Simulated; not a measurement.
Input

```yaml
crystal:
  lattice:
    - [-1.6845120452, 1.6845120452, 1.6845120452]
    - [1.6845120452, -1.6845120452, 1.6845120452]
    - [1.6845120452, 1.6845120452, -1.6845120452]
  atoms:
    - { symbol: Ti, position: [0.0, 0.0, 0.0] }
hamiltonian:
  xc: blyp
  pseudopotentials:
    kind: paw
    paw:
      Ti: "pseudopotentials/Ti.paw"
basis:
  ecutwfc: 420
  fft_grid_basis: typed
kpoints:
  mp_grid: { grid: [15, 15, 15], shift: [0, 0, 0] }
magnetization:
  spin_polarized: false
scf:
  occupations: { method: fermi_dirac, width: 0.1 }
  lower_state_search: "off"
output:
  stress: true
  write_density: true
  write_potential: true
  elf: true
  volumetric_format: npy
```

Output

```
Engine: dft, aarch64-unknown-linux-gnu
Pseudopotentials: kind: paw
Pseudopotential: Ti, paw, valence charge 12, recommended cutoff 420 eV (normal) 
Functional definition: BLYP
  parameter beta = 0.0042
  parameter a = 0.04918
  parameter b = 0.132
  parameter c = 0.2533
  parameter d = 0.349
  exchange = b88_x(beta = beta)
  correlation = lyp_c(a = a, b = b, c = c, d = d)
Crystal: 1 atoms, lattice volume = 19.120 Å³
Basis set: ecut = 420 eV, 369 PW (Γ), exchange–correlation on 40×40×40 points (8 copies of the dense FFT grid, shifted against one another)
Bands: 10, of which v1, the nominal top of the filled ones, is band 6 counted from 1 (5 counted from 0)
Symmetry: 48 space group operations
Space group: Im-3m (ITA 229), of the structure as read, at distance tolerance 2.7e-5 Å
k-points: 120 of 3375
Non-local potential: Ti, projectors of the file, l = 0: 3, l = 1: 2, l = 2: 3, l = 3: 1
PAW form: soft (Blöchl's): semilocal exchange-correlation on the pseudo side does not see the compensation charge
PAW frozen core: Ti, regenerated for the run's functional, and the local potential with it (the file was generated under x = pbe(κ = 0.804, μ = 0.2195149727645171), c = pbe(β = 0.06672455060314922))
PAW one-centre angular grid: Ti, 590 points (default); XC on 64 Gauss nodes
Initial density: superposition of atomic densities (neutral atoms: chi_scale 0, normalization atom), corrected by the library's trained network
Initial wavefunctions: pseudopotential atomic-orbital guess
Functional: x = b88, c = lyp
SCF iter   1: F=—  HF=-2505.811379 eV  |F-HF|=—  |Δ(HF+E_count)|=         —  Δρ=1.68e-2  dr2=6.48e-2  ethr=1.77e-3  ⟨swp⟩=4.8  Hψ=6555  notcnv=0
SCF iter   2: F=—  HF=-2505.797879 eV  |F-HF|=—  |Δ(HF+E_count)|=   1.35e-2  Δρ=8.46e-3  dr2=9.90e-3  ethr=5.40e-4  ⟨swp⟩=3.0  Hψ=3164  notcnv=0
SCF iter   3: F=—  HF=-2505.794527 eV  |F-HF|=—  |Δ(HF+E_count)|=   3.35e-3  Δρ=1.92e-3  dr2=4.34e-4  ethr=8.25e-5  ⟨swp⟩=3.0  Hψ=2395  notcnv=0
SCF iter   4: F=—  HF=-2505.794663 eV  |F-HF|=—  |Δ(HF+E_count)|=   1.36e-4  Δρ=1.76e-4  dr2=4.65e-6  ethr=3.61e-6  ⟨swp⟩=2.5  Hψ=1734  notcnv=0
SCF iter   5: F=—  HF=-2505.794670 eV  |F-HF|=—  |Δ(HF+E_count)|=   6.74e-6  Δρ=3.46e-5  dr2=1.62e-7  ethr=3.88e-8  ⟨swp⟩=2.5  Hψ=1953  notcnv=0
SCF iter   6: F=-2505.794670 eV  HF=-2505.794670 eV  |F-HF|=1.10e-9  |Δ(HF+E_count)|=   5.06e-9  Δρ=2.49e-6  dr2=6.38e-10  ethr=8.33e-10  ⟨swp⟩=7.8  Hψ=7139  notcnv=0
SCF 1 converged in 6 iterations: F = -2505.794670 eV  dr2 = 6.38e-10
SCF converged after 6 iterations
Free energy (F): -2505.794670 eV
Harris-Foulkes:  -2505.794670 eV  (|F-HF|=1.10e-9)
Internal energy: -2505.707186 eV  (E = F + TS)
E sigma→0 (E₀):  -2505.750928 eV
Entropy (-TS):   -0.087484 eV (-87.484 meV/atom)
Fermi energy:    12.156976 eV
--- Per-component energies (eV) ---
  E_band       = -169.160775
  E_kinetic    = 270.987842
  E_local      = -869.472686  (includes V_loc(G=0)·N_el)
  E_nonlocal   = 8.758763
  E_hartree    = 354.679784
  E_xc         = -94.744799
  E_vxc        = -118.450382  (∫ρ·V_xc dr)
  E_paw        = -1056.005146  (= ΣΔE_a)
  E_vpaw       = -170.344743  (= ΣTr[D̂ρ^β])
  E_aug_tail   = 0.000102  (compensation charges beyond the density's cutoff)
  E_ewald      = -1119.927981
  E_core_change = 0.016934  (= ΣΔE_core)
  E_smearing   = -0.087484  (= −TS)
  E_closure    = -0.000000  (closes the sum)
  Σ components = -2505.794670   (vs F -2505.794670, Δ=0.00e0)
--- Stress (GPa, compression-positive) ---
       -6.638817       0.000000      -0.000000
        0.000000      -6.638817      -0.000000
       -0.000000      -0.000000      -6.638817
  P = ⅓ Tr σ = -6.6388 GPa (-66.388 kbar)
--- Band table (eV; the first three rows and the last of 120) ---
  k-point 0: bands = ["-44.4106", "-20.4597", "-20.4597", "-20.4597", "6.5590", "12.9917", "12.9917", "12.9917", "14.5461", "14.5461"]
  k-point 1: bands = ["-44.4068", "-20.4818", "-20.4667", "-20.4597", "6.6987", "12.9328", "12.9766", "13.0887", "14.4792", "14.5499"]
  k-point 2: bands = ["-44.3958", "-20.5440", "-20.4864", "-20.4600", "7.1052", "12.7707", "12.9026", "13.3716", "14.3426", "14.5645"]
  k-point 119: bands = ["-44.2572", "-20.8056", "-20.8016", "-20.8016", "10.3797", "10.3864", "15.4269", "15.4269", "15.5176", "19.6018"]
```

Command:

```sh
dft run input.yaml --threads 2 --pin off --max-ram 5120MiB --backend cpu --events-out ev --progress --plain --runs-dir out
```

On 2 threads of Arm Neoverse V1 (shared host) this took about 1.1 s of wall time and 2 s of CPU time.
